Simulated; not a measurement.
**KBa2P5O15: Quadrupolar parameters**

The cell is an entry of the Crystallography Open Database (COD), its atoms then relaxed with PBE in this cell.

Space group Pc (No. 7); a = 8.6460, b = 7.3290, c = 13.7294 Å, β = 128.37°.

```csv
site,Wyckoff,site symmetry,x,y,z
K,2a,1,0.0616,0.3590,0.1213
Ba3,2a,1,0.6572,0.8710,0.9110
Ba5,2a,1,0.2459,0.8356,0.0004
P7,2a,1,0.1574,0.9041,0.2263
P9,2a,1,0.8248,0.8476,0.2392
P11,2a,1,0.4481,0.3386,0.1034
P13,2a,1,0.8710,0.4530,0.3082
P15,2a,1,0.4831,0.6547,0.4020
O17,2a,1,0.6651,0.7657,0.4545
O19,2a,1,0.8813,0.3765,0.4139
O21,2a,1,0.4827,0.4524,0.3897
O23,2a,1,0.3883,0.7154,0.4696
O25,2a,1,0.3063,0.7376,0.2615
O27,2a,1,0.0564,0.9525,0.0928
O29,2a,1,0.0011,0.7991,0.2326
O31,2a,1,0.6370,0.8509,0.1075
O33,2a,1,0.8330,0.6691,0.3106
O35,2a,1,0.0395,0.4158,0.3069
O37,2a,1,0.4258,0.1678,0.1552
O39,2a,1,0.8795,0.0053,0.3242
O41,2a,1,0.6769,0.3877,0.1741
O43,2a,1,0.2631,0.0552,0.3203
O45,2a,1,0.3376,0.5037,0.0939
```

One atom of each set is listed.

Level of theory: DFT, r2SCAN, plane waves and PAW, scalar-relativistic, 500 eV cutoff, Γ-centred 4×4×3 k-points, Fermi–Dirac smearing 0.02 eV.

V_zz is the principal component of the electric field gradient with the largest magnitude, η = (V_xx − V_yy)/V_zz and C_Q = eQV_zz/h.

K-39: I = 3/2, Q = 60.30 mb; ¹³⁵Ba: I = 3/2, Q = 153.0 mb; O-17: I = 5/2, Q = -25.58 mb. Nuclear quadrupole moments: year-2017 set (Pyykkö).

Task: What field gradients does the calculation give at each kind of site?

Result: 

| site | atoms | first shell | V_zz (10²¹ V/m²) | η | C_Q (MHz) |
| --- | --- | --- | --- | --- | --- |
| K | 2 | 10 O at 2.70–3.42 Å; also 2 O at 3.74–3.82 Å | 1.54 | 0.62 | 2.24 |
| Ba3 | 2 | 8 O at 2.64–2.96 Å | 10.59 | 0.38 | 39.2 |
| Ba5 | 2 | 8 O at 2.63–3.02 Å; also 1 O at 3.36 Å | -4.15 | 0.86 | -15.4 |
| P7 | 2 | 4 O at 1.50–1.61 Å | -6.95 | 0.57 | – |
| P9 | 2 | 4 O at 1.50–1.62 Å | -8.03 | 0.62 | – |
| P11 | 2 | 4 O at 1.50–1.62 Å | -7.31 | 0.63 | – |
| P13 | 2 | 4 O at 1.49–1.62 Å | -7.76 | 0.61 | – |
| P15 | 2 | 4 O at 1.49–1.66 Å | -8.91 | 0.50 | – |
| O17 | 2 | 1 P at 1.50 Å; also 1 Ba at 2.72 Å, 1 K at 2.84 Å | 8.54 | 0.14 | -5.28 |
| O19 | 2 | 1 P at 1.51 Å; also 2 Ba at 2.64–3.02 Å, 1 K at 2.96 Å | 8.53 | 0.15 | -5.28 |
| O21 | 2 | 1 P at 1.49 Å; also 1 Ba at 2.73 Å, 1 K at 3.26 Å | 8.66 | 0.24 | -5.36 |
| O23 | 2 | 2 P at 1.62–1.64 Å, angle 131° | 13.95 | 0.56 | -8.63 |
| O25 | 2 | 2 P at 1.61–1.66 Å, angle 128°; also 1 K at 3.29 Å | 13.04 | 0.50 | -8.06 |
| O27 | 2 | 1 P at 1.50 Å; also 2 Ba at 2.76–2.79 Å, 1 K at 3.00 Å | 8.09 | 0.26 | -5.00 |
| O29 | 2 | 2 P at 1.60–1.62 Å, angle 139° | 13.92 | 0.39 | -8.61 |
| O31 | 2 | 1 P at 1.50 Å; also 2 Ba at 2.73–2.81 Å | 8.49 | 0.24 | -5.25 |
| O33 | 2 | 2 P at 1.61–1.62 Å, angle 136° | 13.64 | 0.36 | -8.44 |
| O35 | 2 | 1 P at 1.49 Å; also 1 K at 2.70 Å, 1 Ba at 2.78 Å | 8.19 | 0.16 | -5.07 |
| O37 | 2 | 1 P at 1.51 Å; also 2 Ba at 2.77–2.96 Å, 1 K at 3.21 Å | 8.69 | 0.37 | -5.38 |
| O39 | 2 | 1 P at 1.50 Å; also 2 Ba at 2.78–2.96 Å | 8.25 | 0.33 | -5.10 |
| O41 | 2 | 2 P at 1.61 Å, angle 141° | 14.11 | 0.36 | -8.73 |
| O43 | 2 | 1 P at 1.50 Å; also 2 Ba at 2.69–2.86 Å, 1 K at 3.09 Å | 8.28 | 0.26 | -5.12 |
| O45 | 2 | 1 P at 1.50 Å; also 1 Ba at 2.63 Å, 1 K at 2.84 Å | 8.26 | 0.12 | -5.11 |

At O17, O19, O21, O27, O31 and O35 and others V_zz points along its bond to P (within 5°) in each case. At O23, O25, O29, O33 and O41 V_zz runs parallel to the line that joins its two neighbours (within 1°) in each case.

P has no stable isotope with a ground-state quadrupole moment in the table, so no C_Q is given.

The largest force is 0.8 eV/Å, so the atoms aren't at the calculated equilibrium and relaxing them would move these values. Without spin–orbit coupling (the program notes it for Ba) the gradients can shift by some per cent, and by up to a factor of two, as the program warns.

Hardware: 4 threads of Arm Neoverse V1 (aarch64; 8 cores open to the job, memory cap 8.0 GiB, no GPU), a shared host with a load of 0.2 a core. Wall time 5.5 min, CPU time 22 min, peak memory 5.5 GiB.
